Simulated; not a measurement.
An input:

```yaml
crystal:
  lattice:
    - [6.1448216752, 0.0, 0.0]
    - [-3.0724108376, 5.3215716725, 0.0]
    - [0.0, 0.0, 3.6454797792]
  atoms:
    - { symbol: Na, position: [1.0, 1.0, 1.0] }
    - { symbol: Na, position: [0.3333333333, 0.6666666667, 0.5] }
    - { symbol: Na, position: [0.6666666667, 0.3333333333, 0.5] }
hamiltonian:
  xc: rpbe
  pseudopotentials:
    kind: paw
    paw:
      Na: "pseudopotentials/Na.paw"
basis:
  ecutwfc: 420
  fft_grid_basis: typed
kpoints:
  mp_grid: { grid: [7, 7, 10], shift: [0, 0, 0] }
magnetization:
  spin_polarized: false
scf:
  occupations: { method: fermi_dirac, width: 0.1 }
  lower_state_search: "off"
output:
  stress: true
  write_density: true
  write_potential: true
  elf: true
  volumetric_format: npy
```

Output

```
Engine: dft, x86_64-unknown-linux-gnu
Pseudopotentials: kind: paw
Pseudopotential: Na, paw, valence charge 9, recommended cutoff 420 eV (normal) 
Functional definition: RPBE
  parameter kappa = 0.804
  parameter beta = 0.06672455060314922
  exchange = rpbe_x(kappa = kappa, mu = beta*pi^2/3)
  correlation = pbe_c(beta = beta)
Crystal: 3 atoms, lattice volume = 119.208 Å³
Basis set: ecut = 420 eV, 2311 PW (Γ)
Bands: 18, of which v1, the nominal top of the filled ones, is band 14 counted from 1 (13 counted from 0)
Symmetry: 24 space group operations
Space group: P6/mmm (ITA 191), of the structure as read, at distance tolerance 4.9e-5 Å
k-points: 48 of 490
Non-local potential: Na, projectors of the file, l = 0: 3, l = 1: 2, l = 2: 1
PAW form: soft (Blöchl's): semilocal exchange-correlation on the pseudo side does not see the compensation charge
PAW frozen core: Na, regenerated for the run's functional, and the local potential with it (the file was generated under x = pbe(κ = 0.804, μ = 0.2195149727645171), c = pbe(β = 0.06672455060314922))
PAW one-centre angular grid: Na, 110 points (default); XC on 64 Gauss nodes
Initial density: superposition of atomic densities (neutral atoms: chi_scale 0, normalization atom), corrected by the library's trained network
Initial wavefunctions: pseudopotential atomic-orbital guess
Functional: x = rpbe, c = pbe(β = 0.06672455060314922)
SCF iter   1: F=—  HF=-4467.304716 eV  |F-HF|=—  |Δ(HF+E_count)|=         —  Δρ=2.18e-3  dr2=2.67e-3  ethr=1.77e-3  ⟨swp⟩=4.1  Hψ=3592  notcnv=0
SCF iter   2: F=—  HF=-4467.302694 eV  |F-HF|=—  |Δ(HF+E_count)|=   2.02e-3  Δρ=5.18e-4  dr2=3.11e-4  ethr=9.90e-6  ⟨swp⟩=2.0  Hψ=1877  notcnv=0
SCF iter   3: F=—  HF=-4467.302853 eV  |F-HF|=—  |Δ(HF+E_count)|=   1.59e-4  Δρ=2.85e-4  dr2=1.22e-4  ethr=1.15e-6  ⟨swp⟩=1.0  Hψ=864  notcnv=0
SCF iter   4: F=—  HF=-4467.302917 eV  |F-HF|=—  |Δ(HF+E_count)|=   6.47e-5  Δρ=6.28e-5  dr2=8.91e-6  ethr=4.51e-7  ⟨swp⟩=1.9  Hψ=938  notcnv=0
SCF iter   5: F=—  HF=-4467.302914 eV  |F-HF|=—  |Δ(HF+E_count)|=   3.00e-6  Δρ=1.26e-5  dr2=1.77e-7  ethr=3.30e-8  ⟨swp⟩=2.9  Hψ=1469  notcnv=0
SCF iter   6: F=-4467.302915 eV  HF=-4467.302915 eV  |F-HF|=3.69e-9  |Δ(HF+E_count)|=   1.10e-7  Δρ=3.16e-6  dr2=2.16e-8  ethr=3.70e-10  ⟨swp⟩=8.0  Hψ=5127  notcnv=0
SCF 1 converged in 6 iterations: F = -4467.302915 eV  dr2 = 2.16e-8
SCF converged after 6 iterations
Free energy (F): -4467.302915 eV
Harris-Foulkes:  -4467.302915 eV  (|F-HF|=3.69e-9)
Internal energy: -4467.246180 eV  (E = F + TS)
E sigma→0 (E₀):  -4467.274547 eV
Entropy (-TS):   -0.056735 eV (-18.912 meV/atom)
Fermi energy:    1.571242 eV
--- Per-component energies (eV) ---
  E_band       = -730.088164
  E_kinetic    = 360.334084
  E_local      = -4393.102093  (includes V_loc(G=0)·N_el)
  E_nonlocal   = 344.149881
  E_hartree    = 1612.219660
  E_xc         = -116.004070
  E_vxc        = -147.997048  (∫ρ·V_xc dr)
  E_paw        = -796.194546  (= ΣΔE_a)
  E_vpaw       = -117.909447  (= ΣTr[D̂ρ^β])
  E_aug_tail   = -0.000111  (compensation charges beyond the density's cutoff)
  E_ewald      = -1478.573929
  E_core_change = -0.075056  (= ΣΔE_core)
  E_smearing   = -0.056735  (= −TS)
  E_closure    = -0.000000  (closes the sum)
  Σ components = -4467.302915   (vs F -4467.302915, Δ=0.00e0)
--- Stress (GPa, compression-positive) ---
       -0.023341       0.000000       0.000000
        0.000000      -0.023341       0.000000
        0.000000       0.000000       0.105229
  P = ⅓ Tr σ = 0.0195 GPa (0.195 kbar)
--- Band table (eV; the first three rows and the last of 48) ---
  k-point 0: bands = ["-51.6774", "-51.6756", "-51.5885", "-23.4434", "-23.4434", "-23.4231", "-23.4231", "-23.4213", "-23.4173", "-23.3409", "-23.3409", "-23.3367", "-1.5662", "3.4286", "3.4286", "3.4393", "3.4393", "4.3098"]
  k-point 1: bands = ["-51.6774", "-51.6755", "-51.5884", "-23.4432", "-23.4432", "-23.4236", "-23.4229", "-23.4229", "-23.4194", "-23.3407", "-23.3407", "-23.3389", "-1.4498", "3.5341", "3.5341", "3.5444", "3.5444", "4.3967"]
  k-point 2: bands = ["-51.6772", "-51.6753", "-51.5882", "-23.4425", "-23.4425", "-23.4295", "-23.4250", "-23.4222", "-23.4222", "-23.3448", "-23.3402", "-23.3402", "-1.1020", "3.8509", "3.8509", "3.8598", "3.8598", "4.5264"]
  k-point 47: bands = ["-51.6758", "-51.6755", "-51.5877", "-23.4434", "-23.4431", "-23.4420", "-23.4329", "-23.4286", "-23.4184", "-23.3598", "-23.3389", "-23.3389", "2.4823", "2.5009", "3.1099", "3.2108", "3.4610", "3.5202"]
```

The RPBE equation of state behind this (3 atoms in its input) took 5.3 s on 2 threads (processor not recorded). The program was a development build.
